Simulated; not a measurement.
## Relaxation: MnCl2

Input:

```yaml
crystal:
  lattice:
    - [6.09988521, 0.0, 0.0]
    - [0.0, 6.09988521, 0.0]
    - [0.0, 0.0, 4.00976977]
  atoms:
    - { symbol: Mn, position: [0.0, 0.0, 0.0], spin: 4.5 }
    - { symbol: Mn, position: [0.5, 0.5, 0.5], spin: -4.5 }
    - { symbol: Cl, position: [0.304, 0.304, 0.0] }
    - { symbol: Cl, position: [0.696, 0.696, 0.0] }
    - { symbol: Cl, position: [0.804, 0.196, 0.5] }
    - { symbol: Cl, position: [0.196, 0.804, 0.5] }
kpoints:
  mp_grid: { grid: [3, 3, 5], shift: [0, 0, 0] }
magnetization:
  spin_polarized: true
  initial_magnetization: 15
scf:
  occupations: { method: fermi_dirac, width: 0.0728 }
  max_iter: 75
hamiltonian:
  pseudopotentials: { kind: paw }
  xc: pbe
  hubbard:
    projectors: all-electron-ortho-atomic
    sites: [{ species: Mn, l: d, u_eff: 3.67 }]
basis:
  ecutwfc: 420
output:
  forces: true
  stress: true
  eigenvalues: true
relax:
  max_steps: 40
  cell: {}
```

The command:

```bash
dft run input.yaml --threads 1 --pin off --max-ram 2560MiB --backend cpu --events-out ev --progress --plain --runs-dir out
```

Origin of the cell: a known structure type with other elements, at an estimated volume, so it need not be a known compound.

Output (shortened):

```
Warning: where an SCF of this run starts from atoms to list the orders of its open shells, Cl (sites 2, 3, 4, 5, from 0) starts with 1.00 μB on its 3p shell, in the place of the 3.75 μB that […]
The last accepted step is kept in <dir> (removed where the run ends without a failure and the disk answers)
Mn: projections on atomic orbitals take those of the free atom [Ne] 3s2 3p6 3d5 4s2, of charge +0.00 (hamiltonian.pseudopotentials.projection_atoms); the dataset's partial waves leave at most […]
Cl: projections on atomic orbitals take those of the free atom [Ne] 3s2 3p5, of charge +0.00 (hamiltonian.pseudopotentials.projection_atoms); the dataset's partial waves leave at most 2.1e-7 […]
Pseudopotentials: kind: paw
Pseudopotential: Mn, paw, valence charge 15, recommended cutoff 420 eV (normal), Mn.paw
Pseudopotential: Cl, paw, valence charge 7, recommended cutoff 420 eV (normal), Cl.paw
Functional definition: PBE
  exchange = pbe_x(kappa = kappa, mu = beta*pi^2/3)
  correlation = pbe_c(beta = beta)
Crystal: 6 atoms, lattice volume = 149.198 Å³
Basis set: ecut = 420 eV, 2937 PW (Γ), exchange–correlation on 90×90×54 points (8 copies of the dense FFT grid, shifted against one another)
[… 10 lines left out …]
Initial density: superposition of atomic densities (chi_scale 0.1, normalization cell, long waves kept (reshape's long-wave potential 0.01 eV rms))
Starting moments: Σ|m| = 24 μB on 6 of 6 sites
Functional: x = pbe(κ = 0.804, μ = 0.219515), c = pbe(β = 0.066725)
SCF iter   1: F=—  HF=-12131.440563 eV  Δρ=2.15e-1  dr2=2.47e2  dr2_m=1.31e1  M=2.716 μB ∫|m|=6.552 μB  defer=14
SCF iter   2: F=—  HF=-12121.070257 eV  Δρ=7.21e-2  dr2=7.39e0  dr2_m=3.14e0  M=0.000 μB ∫|m|=9.766 μB  defer=272
SCF iter   3: F=—  HF=-12120.079546 eV  Δρ=5.09e-2  dr2=2.22e0  dr2_m=2.22e0  M=0.000 μB ∫|m|=9.787 μB  defer=278
SCF iter   4: F=—  HF=-12120.132944 eV  Δρ=3.56e-2  dr2=1.35e-1  dr2_m=1.63e0  M=0.000 μB ∫|m|=9.768 μB  defer=278
[… 4 lines left out …]
SCF iter   9: F=—  HF=-12120.867977 eV  Δρ=2.32e-4  dr2=8.28e-5  dr2_m=2.50e-5  M=-0.000 μB ∫|m|=9.793 μB  defer=278
SCF iter  10: F=—  HF=-12120.868041 eV  Δρ=7.48e-5  dr2=1.59e-5  dr2_m=4.17e-6  M=-0.000 μB ∫|m|=9.794 μB  defer=278
SCF iter  11: F=—  HF=-12120.868062 eV  Δρ=1.10e-5  dr2=5.35e-7  dr2_m=6.45e-8  M=-0.000 μB ∫|m|=9.794 μB  defer=278
SCF iter  12: F=-12120.868063 eV  HF=-12120.868063 eV  Δρ=3.14e-6  dr2=4.13e-8  dr2_m=2.39e-9  M=-0.000 μB ∫|m|=9.794 μB
relax step   1: F+E_penalty+E_count = -12120.868063 eV  Δ(F+E_penalty+E_count) = +0.000e0 eV  max|allowed force component| = 4.353e-2 eV/Å  Δτ_max = 0.0000 Å  P = -2.075 GPa  Ω = 149.198 Å³ […]
relax step   2: F+E_penalty+E_count = -12120.935172 eV  Δ(F+E_penalty+E_count) = -6.711e-2 eV  max|allowed force component| = 6.389e-2 eV/Å  Δτ_max = 0.0180 Å  P = -0.154 GPa  Ω = 142.248 Å³ […]
relax step   3: F+E_penalty+E_count = -12120.940400 eV  Δ(F+E_penalty+E_count) = -5.227e-3 eV  max|allowed force component| = 2.224e-2 eV/Å  Δτ_max = 0.0113 Å  P = +0.186 GPa  Ω = 141.588 Å³ […]
relax step   4: F+E_penalty+E_count = -12120.943250 eV  Δ(F+E_penalty+E_count) = -2.851e-3 eV  max|allowed force component| = 3.229e-3 eV/Å  Δτ_max = 0.0079 Å  P = +0.171 GPa  Ω = 142.117 Å³ […]
relax step   5: F+E_penalty+E_count = -12120.943656 eV  Δ(F+E_penalty+E_count) = -4.055e-4 eV  max|allowed force component| = 1.920e-3 eV/Å  Δτ_max = 0.0031 Å  P = +0.011 GPa  Ω = 142.801 Å³ […]
relax step   6: F+E_penalty+E_count = -12120.942680 eV  Δ(F+E_penalty+E_count) = +9.755e-4 eV  max|allowed force component| = 1.883e-3 eV/Å  Δτ_max = 0.0000 Å  P = +0.013 GPa  Ω = 142.801 Å³  stress off target by 1.61e-2 GPa […]
SCF 1 converged in 13 iterations: F = -12120.942680 eV  dr2 = 4.89e-8
a single-point calculation of the run's input, under the relaxation's own `scf.mixing.negative_modes` where the relaxation goes by `scf.lower_state_search: light` itself or types `scf.max_ite […]
SCF converged after 6 iterations
Magnetization: 0.0000 μB (29.0000 up, 29.0000 down)
Absolute magnetization: 9.7597 μB (∫|ρ↑−ρ↓|, with the PAW one-centre terms)
Spin contamination: 4.9876 ħ² per cell (⟨S²⟩ above its minimum at these occupations)
Per-site moments (μB) at R_I (Å): [(4.491063, 1.051964), (-4.490983, 1.051928), (-0.018451, 1.051928), (-0.018451, 1.051928), (0.018436, 1.051964), (0.018436, 1.051964)]
Free energy (F): -12120.942680 eV
[… 25 lines left out …]
  atom   4  Cl    -0.001036    -0.001036     0.000000
  atom   5  Cl     0.001883    -0.001883     0.000000
  atom   6  Cl    -0.001883     0.001883     0.000000
  max |Σ_I F_I| component: 4.34e-19 eV/Å
--- Stress (GPa, compression-positive) ---
        0.015829       0.000255       0.000000
        0.000255       0.015829       0.000000
        0.000000       0.000000       0.008784
  P = ⅓ Tr σ = 0.0135 GPa (0.135 kbar)
--- Relaxed structure (5 steps of the walk, 5 accepted, 1 SCFs on fresh bases) ---
  F+E_penalty+E_count = -12120.942680 eV   max|allowed force component| = 1.883e-3 eV/Å   (the final SCF, on the basis selected at the relaxed cell)
```

Question: What went wrong?

Answer: It holds an impossible spin: `magnetization` typed as { spin_polarized: true, initial_magnetization: 15 }. Self-consistency was reached. It reached the result of a sound input all the same, in 53 SCF iterations against 53.

It ran for 86 s on 1 thread of Intel(R) Xeon(R) Platinum 8488C (Sapphire Rapids) (shared host), peak memory 0.59 GiB, from the program's own first density.
